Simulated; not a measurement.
Charge transition levels of W started on a Ta site in cubic perovskite KTaO3

Supercell of 40 atoms (a = 7.971 Å, b = 7.971 Å, c = 7.971 Å, α = 90.00°, β = 90.00°, γ = 90.00°), the single k point (¼, ¼, ¼) without its symmetry partners, the program with PAW and plane waves, without spin–orbit coupling. Each charge state was relaxed with PBEsol; other functionals are single points on PBEsol atoms; where several starts ran, each row takes the lowest. The valence top and gap of the host come from its small cell on a dense mesh, with the band extrema sought between the mesh points, lined up by the mean potential. Energies hold the monopole and alignment terms (assumed dielectric constant 200) and put the Fermi level at the host's valence top.

PBEsol (host gap 2.13 eV):

```csv
charge,energy less that of q = +1 (eV),moment (μB),nearest atoms to the placed atom or the middle of the vacant sites (Å)
+1,0.000,0 (no spin),"O 1.87, O 1.87, O 1.88, O 1.99, O 2.01, O 2.01"
0*,2.355,1.0,"O 1.96, O 1.96, O 1.96, O 1.96, O 1.96, O 1.96"
−1*,4.931,2.0,"O 1.98, O 1.98, O 1.98, O 1.98, O 1.98, O 1.98"
```

Problem. Where do the PBEsol transition levels lie? A level (q/q′) is [E(q′) − E(q)]/(q − q′).

Solution. Among the charges computed, from the valence top: (+1/0) at 2.36 eV (with a starred state), above the gap; (0/−1) at 2.58 eV (with a starred state), above the gap.

HSE06 (host gap 3.59 eV):

```csv
charge,energy less that of q = +1 (eV),moment (μB),nearest atoms to the placed atom or the middle of the vacant sites (Å)
+1,0.000,0 (no spin),"O 1.87, O 1.87, O 1.88, O 1.99, O 2.01, O 2.01"
0,3.325,1.0,"O 1.96, O 1.96, O 1.96, O 1.96, O 1.96, O 1.96"
```

Problem. Where do the HSE06 transition levels lie? A level (q/q′) is [E(q′) − E(q)]/(q − q′).

Solution. Among the charges computed, from the valence top: (+1/0) at 3.32 eV.

Problem. By HSE06 the formation energies against the elements at the valence top are 0.48 eV (q = +1), 3.81 eV (q = 0). Which of these states is stable with the Fermi level 0.90 eV above the valence top?

Solution. E(q) + q·E_F gives 1.38 eV (q = +1), 3.81 eV (q = 0), so q = +1 (charges beyond the list could lie lower).

* the charge sits partly or wholly in a band of the host, so this cell can't place a level with this state, and a match or miss with it says little.

A level within a few tenths of an eV of an edge may be shallow, or near the edge only because that functional's gap is too small. A cell of this size at one k point can't place a shallow carrier.

Semilocal functionals tend to spread a hole or an electron that a hybrid traps, and a hybrid on PBEsol atoms lacks the distortion that traps it.

The ideal cubic host may itself distort around the defect, which enters these energies.

By PBEsol the host's top filled band at this k point lies 0.18 eV below the valence top and its lowest empty band 0.80 eV above the conduction edge. A charge in those bands shifts the levels by as much, and the point-charge term doesn't apply to it.

A level outside the gap means that one of its two charge states isn't stable for a Fermi level in the gap, in this cell.

Tungsten on the Ta site behaves as a donor: of the two charges treated with HSE06, +1 is lower for Fermi levels through most of the gap, and the (+1/0) level lies high in it, at 3.32 eV. This follows from electron count, since W brings one valence electron more than Ta and reaches the d⁰ configuration of W⁶⁺ by giving it up. The added electron of the neutral state should enter Ta/W 5d t₂g states, which are π-antibonding with O 2p. Whether it settles on W as W⁵⁺ or spreads over the Ta sublattice can't be read from the total moment.

In the +1 state the listed W–O distances fall into a shorter and a longer trio, which suggests the off-centre shift typical of d⁰ W⁶⁺, driven by mixing of O 2p with empty W 5d states. Their equalisation in the neutral state would fit a weakening of this mixing by t₂g filling, but remains tentative. The formation energies don't establish solubility, which depends on competing oxides such as WO₃.

Wall times: PBEsol single point (7 runs), 0.3 to 7.3 s each on 7 to 8 threads, plus one NVIDIA GB300 GPU for 3 of the runs; HSE06 single point (9 runs), 3.9 s to 7.6 min each on 2 to 8 threads, plus one NVIDIA GB300 or H100 GPU for 5 of the runs; PBEsol relaxation (3 runs, 40 atoms), 14 to 58 s each on 2 to 7 threads, plus one NVIDIA H100 GPU for 2 of the runs. They ran on 2 to 8 threads of AMD EPYC 7R13 or Arm Neoverse V2 (where recorded), plus one NVIDIA GB300 or H100 GPU for 10 of the runs. The times give a sense of scale, and aren't a controlled comparison. Some machines were shared with other jobs. The program was a development build.
